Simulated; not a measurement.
Input and command of a calculation (plane waves; scalar-relativistic PAW potentials unless the input names others):

```yaml
crystal:
  lattice:
    - [3.2388216881, 0.0, 0.0]
    - [-1.6194108441, 2.8049018603, 0.0]
    - [0.0, 0.0, 32.0]
  atoms:
    - { symbol: Ti, position: [0.0, 0.0, 0.5] }
    - { symbol: Cl, position: [0.3333333333, 0.6666666667, 0.5495582646] }
    - { symbol: Cl, position: [0.3333333333, 0.6666666667, 0.4504417354] }
  periodic: [true, true, false]
basis:
  ecutwfc: 420
kpoints:
  mp_grid: { grid: [12, 12, 1] }
hamiltonian:
  xc: pbe
  dispersion: d3bj
scf:
  occupations: { method: gaussian, width: 0.02 }
  max_iter: 50
output:
  forces: true
  eigenvalues: true
  STRESS: true
efield:
  axis: 3
  amplitude: 0.1
```

```bash
dft run input.yaml --threads 2 --pin off --max-ram 5120MiB --backend cpu --events-out ev --progress --plain --runs-dir out
```

Q: Will this input run?

A: The program refuses it, because of a misspelt key (the key output.stress typed as STRESS). With the key spelt rightly it is accepted.

Abridged log:
```
Error: YAML parse error: error: line 24 column 3: unknown field `STRESS`, expected one of write_density, write_potential, write_potential_components, volumetric_format, write_bands, fatbands, populations, hubbard, elf, band_densities, bader, dos, optics, efg, charged_corrections, wannier, polarization, topological_invariants, transmission, current_voltage, crpa, pair_interaction, rpa_energy, embedding, core_levels, xc_energy_on_converged_density, boltztrap, local_orbitals, orbitals, eigenstates, states_by_energy, atomic_orbital_hamiltonian, active_space, given_orbital_levels, support_matrices, ...
  --> <input>:24:3
   |
22 |   forces: true
23 |   eigenvalues: true
24 |   STRESS: true
   |   ^ unknown field `STRESS`, expected one of write_density, write_potential, write_potential_components, volumetric_format, write_bands, fatbands, populations, hubbard, elf, band_densities, bader, dos, optics, efg, charged_corrections, wannier, polarization, topological_invariants, transmission, current_voltage, crpa, pair_interaction, rpa_energy, embedding, core_levels, xc_energy_on_converged_density, boltztrap, local_orbitals, orbitals, eigenstates, states_by_energy, atomic_orbital_hamiltonian, active_space, given_orbital_levels, support_matrices, forces, stress, cutoff_correction, eigen ...
25 | efield:
26 |   axis: 3
   |
```